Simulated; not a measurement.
Input

```yaml
crystal:
  lattice:
    - [0.0, 3.1985515295, 3.1985515295]
    - [3.1985515295, 0.0, 3.1985515295]
    - [3.1985515295, 3.1985515295, 0.0]
  atoms:
    - { symbol: Au, position: [0.125, 0.125, 0.125] }
    - { symbol: Au, position: [0.875, 0.875, 0.875] }
hamiltonian:
  xc: pbe
  pseudopotentials:
    kind: paw
    paw:
      Au: "pseudopotentials/Au.paw"
basis:
  ecutwfc: 420
  fft_grid_basis: typed
kpoints:
  mp_grid: { grid: [10, 10, 10], shift: [0, 0, 0] }
magnetization:
  spin_polarized: false
scf:
  occupations: { method: fermi_dirac, width: 0.1 }
  lower_state_search: "off"
output:
  stress: true
```

Terminal output

```
Engine: dft, x86_64-unknown-linux-gnu
Pseudopotentials: kind: paw
Pseudopotential: Au, paw, valence charge 19, recommended cutoff 420 eV (normal) 
Functional definition: PBE
  parameter kappa = 0.804
  parameter beta = 0.06672455060314922
  exchange = pbe_x(kappa = kappa, mu = beta*pi^2/3)
  correlation = pbe_c(beta = beta)
Crystal: 2 atoms, lattice volume = 65.447 Å³
Basis set: ecut = 420 eV, 1243 PW (Γ)
Bands: 23, of which v1, the nominal top of the filled ones, is band 19 counted from 1 (18 counted from 0)
Symmetry: 48 space group operations
Space group: Fd-3m (ITA 227), of the structure as read, at distance tolerance 4.0e-5 Å
k-points: 47 of 1000
Non-local potential: Au, projectors of the file, l = 0: 3, l = 1: 2, l = 2: 2, l = 3: 1
PAW form: soft (Blöchl's): semilocal exchange-correlation on the pseudo side does not see the compensation charge
PAW one-centre angular grid: Au, 590 points (default); XC on 64 Gauss nodes
Initial density: superposition of atomic densities (neutral atoms: chi_scale 0, normalization atom), corrected by the library's trained network
Initial wavefunctions: pseudopotential atomic-orbital guess
Functional: x = pbe(κ = 0.804, μ = 0.2195149727645171), c = pbe(β = 0.06672455060314922)
SCF iter   1: F=—  HF=-26297.128474 eV  |F-HF|=—  |Δ(HF+E_count)|=         —  Δρ=3.18e-3  dr2=8.87e-3  ethr=1.77e-3  ⟨swp⟩=5.7  Hψ=4193  notcnv=0
SCF iter   2: F=—  HF=-26297.129239 eV  |F-HF|=—  |Δ(HF+E_count)|=   7.66e-4  Δρ=1.09e-3  dr2=1.15e-3  ethr=2.33e-5  ⟨swp⟩=2.1  Hψ=1936  notcnv=0
SCF iter   3: F=—  HF=-26297.129332 eV  |F-HF|=—  |Δ(HF+E_count)|=   9.29e-5  Δρ=3.29e-4  dr2=4.48e-5  ethr=3.02e-6  ⟨swp⟩=2.0  Hψ=1592  notcnv=0
SCF iter   4: F=—  HF=-26297.129407 eV  |F-HF|=—  |Δ(HF+E_count)|=   7.46e-5  Δρ=7.35e-5  dr2=2.37e-6  ethr=1.18e-7  ⟨swp⟩=2.0  Hψ=1971  notcnv=0
iter 5 did not close the SCF: its close was put off for the readings that it lacked (scf_convergence_deferred on its scf_iter line)
SCF iter   5: F=-26297.129411 eV  HF=-26297.129411 eV  |F-HF|=1.27e-7  |Δ(HF+E_count)|=   4.22e-6  Δρ=1.09e-5  dr2=6.17e-8  ethr=6.23e-9  ⟨swp⟩=2.0  Hψ=1969  notcnv=0
SCF iter   6: F=-26297.129411 eV  HF=-26297.129411 eV  |F-HF|=8.40e-10  |Δ(HF+E_count)|=   1.71e-7  Δρ=1.20e-6  dr2=9.08e-10  ethr=1.62e-10  ⟨swp⟩=2.3  Hψ=3795  notcnv=0
SCF 1 converged in 6 iterations: F = -26297.129411 eV  dr2 = 9.08e-10
SCF converged after 6 iterations
Free energy (F): -26297.129411 eV
Harris-Foulkes:  -26297.129411 eV  (|F-HF|=8.40e-10)
Internal energy: -26297.104703 eV  (E = F + TS)
E sigma→0 (E₀):  -26297.117057 eV
Entropy (-TS):   -0.024708 eV (-12.354 meV/atom)
Fermi energy:    7.656977 eV
--- Per-component energies (eV) ---
  E_band       = -850.796805
  E_kinetic    = 1207.839728
  E_local      = -5883.050036  (includes V_loc(G=0)·N_el)
  E_nonlocal   = 149.605617
  E_hartree    = 2472.944263
  E_xc         = -452.303510
  E_vxc        = -545.033054  (∫ρ·V_xc dr)
  E_paw        = -19414.843235  (= ΣΔE_a)
  E_vpaw       = -726.047940  (= ΣTr[D̂ρ^β])
  E_aug_tail   = 0.002832  (compensation charges beyond the density's cutoff)
  E_ewald      = -4377.300362
  E_smearing   = -0.024708  (= −TS)
  E_closure    = -0.000000  (closes the sum)
  Σ components = -26297.129411   (vs F -26297.129411, Δ=0.00e0)
--- Stress (GPa, compression-positive) ---
       -4.291851      -0.000000      -0.000000
       -0.000000      -4.291851      -0.000000
       -0.000000      -0.000000      -4.291851
  P = ⅓ Tr σ = -4.2919 GPa (-42.919 kbar)
```

Command:

```sh
dft run input.yaml --threads 1 --pin off --max-ram 3584MiB --backend cpu --events-out ev --progress --plain --runs-dir out
```

On 1 thread of Intel(R) Xeon(R) Platinum 8259CL CPU @ 2.50GHz (Skylake/Cascade Lake) (shared host) this took about 5.8 s of wall time and 4.7 s of CPU time.
